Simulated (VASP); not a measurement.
Runs of VASP 6.6.1 on ThS. The structure is cubic, space group Fm-3m (No. 225). The conventional cell has a = 5.722 Å, b = 5.722 Å, c = 5.722 Å, α = 90.00°, β = 90.00°, γ = 90.00°. Th (site symmetry m-3m) is surrounded by 6 S at 2.86 Å. Around S (site symmetry m-3m) lie 6 Th at 2.86 Å. The cell comes from a database or a generator and needn't be the stable form of this composition.

```csv
level,cell,k mesh,gap on the mesh (eV),pressure (GPa)
r2SCAN,"Fm-3m, 23.41 Å³/atom",10 × 10 × 10,none,-0.1
PBE,"Fm-3m, 24.76 Å³/atom",6 × 6 × 6,none,-5.9
PBE,"Fm-3m, 23.41 Å³/atom",6 × 6 × 6,none,(a)
r2SCAN,"Fm-3m, 22.94 Å³/atom",10 × 10 × 10,none,2.5
```

Alike in all rows: task single point; potentials or basis VASP PAW PBE potentials, release 64 (Th, S); no spin polarisation; cutoff (eV) 520; smearing gaussian 0.05 eV.

**Question.** Fill in the values left out.

**Answer.** (a) 0.0.

Caveats: spin-orbit coupling is left out, which moves the levels of the heavy elements; the PAW data sets were made with another functional, which shifts forces and pressure a little (some runs); tetrahedron occupations give inexact forces and stress in metals (some runs).

A k mesh can miss the band edges, and the runs leave out spin-orbit coupling on Th.

A gap of «none» marks a metal or a gap under the smearing width.

Wall-clock times with 2 atoms in the input: PBE single point (2 runs), 9.1 to 23 s each; r2SCAN single point (2 runs), 80 to 92 s each. They ran on one MPI rank of AMD EPYC 9R45 (Zen 5). Launch command: `mpirun -np 1 vasp_std > vasp.out`. This isn't a like-for-like benchmark. The hosts were shared, so the times are rough.
